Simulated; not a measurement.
# Molecular dynamics of ThSb (rocksalt structure)

The computed numbers are results of PBE, scalar-relativistic (no spin polarisation) in a plane-wave PAW code at 420 eV, 2×2×2 k-mesh, Gaussian smearing of 0.05 eV; PAW files: the program's generated set soft_2.

The start was a prototype's sites filled with these elements; the Crystallography Open Database holds the compound in this structure.

A 2×2×2 supercell of the relaxed crystal (16 atoms) starts from its ideal positions with Maxwell–Boltzmann velocities for 300 K; NVT with a Langevin thermostat, time step 1.5 fs.

```yaml
crystal:
  lattice:
    - [0.0, 6.3708612084, 6.3708612084]
    - [6.3708612084, 0.0, 6.3708612084]
    - [6.3708612084, 6.3708612084, 0.0]
  atoms:
    - { symbol: Th, position: [0.25, 0.25, 0.25] }
    - { symbol: Sb, position: [0.0, 0.0, 0.0] }
    - { symbol: Th, position: [0.25, 0.25, 0.75] }
    - { symbol: Sb, position: [0.0, 0.0, 0.5] }
    - { symbol: Th, position: [0.25, 0.75, 0.25] }
    - { symbol: Sb, position: [0.0, 0.5, 0.0] }
    - { symbol: Th, position: [0.25, 0.75, 0.75] }
    - { symbol: Sb, position: [0.0, 0.5, 0.5] }
    - { symbol: Th, position: [0.75, 0.25, 0.25] }
    - { symbol: Sb, position: [0.5, 0.0, 0.0] }
    - { symbol: Th, position: [0.75, 0.25, 0.75] }
    - { symbol: Sb, position: [0.5, 0.0, 0.5] }
    - { symbol: Th, position: [0.75, 0.75, 0.25] }
    - { symbol: Sb, position: [0.5, 0.5, 0.0] }
    - { symbol: Th, position: [0.75, 0.75, 0.75] }
    - { symbol: Sb, position: [0.5, 0.5, 0.5] }
basis:
  ecutwfc: 420
  ecutrho_ratio: 4
kpoints:
  mp_grid: { grid: [2, 2, 2] }
hamiltonian:
  xc: pbe
scf:
  occupations: { method: gaussian, width: 0.05 }
output:
  forces: true
  stress: true
  eigenvalues: true
md:
  timestep: 1.5
  n_steps: 30
  ensemble: nvt_langevin
  temperature: 300
  initial_velocities: maxwell_boltzmann
  seed: 303346
```

Launched as:
```sh
dft run input.yaml --threads 8 --pin off --max-ram 12288MiB --backend cpu --events-out ev --progress --plain --runs-dir out
```

Problem. How do temperature, potential energy and pressure develop over the first steps?

Solution. Kinetic energy flows into the lattice: the temperature goes from 281 K to 180 K after 45 fs and is still falling, with the potential energy 20 meV/atom over the start. Starting from the bottom of their wells, the modes swing together and trade kinetic for potential energy, and the thermostat adds or takes energy besides: kinetic plus potential energy has changed by 7 meV/atom at the last step. On so few atoms its random kicks make the temperature jump from step to step. The run is far too short for thermal averages. The temperature counts 3N degrees of freedom, and the pressure holds the kinetic part.

| t (fs) | T (K) | E_pot − E_pot(0) (meV/atom) | P (GPa) | rms shift (Å) |
| --- | --- | --- | --- | --- |
| 0.0 | 281 | 0.0 | -0.01 | 0.000 |
| 4.5 | 283 | 0.3 | -0.01 | 0.010 |
| 9.0 | 252 | 1.3 | -0.01 | 0.018 |
| 13.5 | 261 | 2.9 | 0.02 | 0.027 |
| 18.0 | 229 | 4.9 | 0.04 | 0.035 |
| 22.5 | 225 | 7.3 | 0.07 | 0.043 |
| 27.0 | 207 | 9.8 | 0.11 | 0.050 |
| 31.5 | 200 | 12.4 | 0.14 | 0.056 |
| 36.0 | 228 | 15.0 | 0.20 | 0.062 |
| 40.5 | 192 | 17.8 | 0.23 | 0.068 |
| 45.0 | 180 | 20.3 | 0.26 | 0.074 |

Problem. At t = 30.0 fs the atoms stand as follows. Give the forces (eV/Å).
```xyz
16
Lattice="0.000 6.371 6.371 6.371 0.000 6.371 6.371 6.371 0.000" Properties=species:S:1:pos:R:3 pbc="T T T"
Th    3.228    3.154    3.153
Sb    0.027   -0.050   -0.035
Th    6.341    6.350    3.199
Sb    3.180    3.222    0.017
Th    6.407    3.193    6.380
Sb    3.157    0.021    3.209
Th    9.519    6.362    6.313
Sb    6.378    3.171    3.214
Th    3.210    6.382    6.380
Sb   -0.058    3.170    3.181
Th    6.362    9.522    6.419
Sb    3.190    6.375    3.266
Th    6.396    6.399    9.533
Sb    3.138    3.208    6.437
Th    9.540    9.550    9.545
Sb    6.385    6.393    6.405
```

Solution. 
```
atom     Fx     Fy     Fz
 Th1  -0.38   0.29   0.45
 Sb2  -0.21   0.28   0.21
 Th3   0.10   0.06  -0.06
 Sb4   0.11  -0.24  -0.22
 Th5  -0.38  -0.12   0.05
 Sb6   0.17  -0.24  -0.31
 Th7   0.33   0.24   0.65
 Sb8  -0.01   0.13  -0.02
 Th9  -0.06   0.09   0.31
Sb10   0.47   0.09   0.15
Th11  -0.12   0.18  -0.21
Sb12  -0.05  -0.15  -0.66
Th13  -0.21  -0.26   0.21
Sb14   0.41  -0.15  -0.61
Th15  -0.06   0.10   0.36
Sb16  -0.12  -0.29  -0.31
```

It ran for 2.5 min on 8 threads of Arm Neoverse V2 (shared host), peak memory 3 GiB.

Spin–orbit coupling, which matters for such heavy elements, is left out. The k-mesh is coarse, so small energy differences aren't converged.
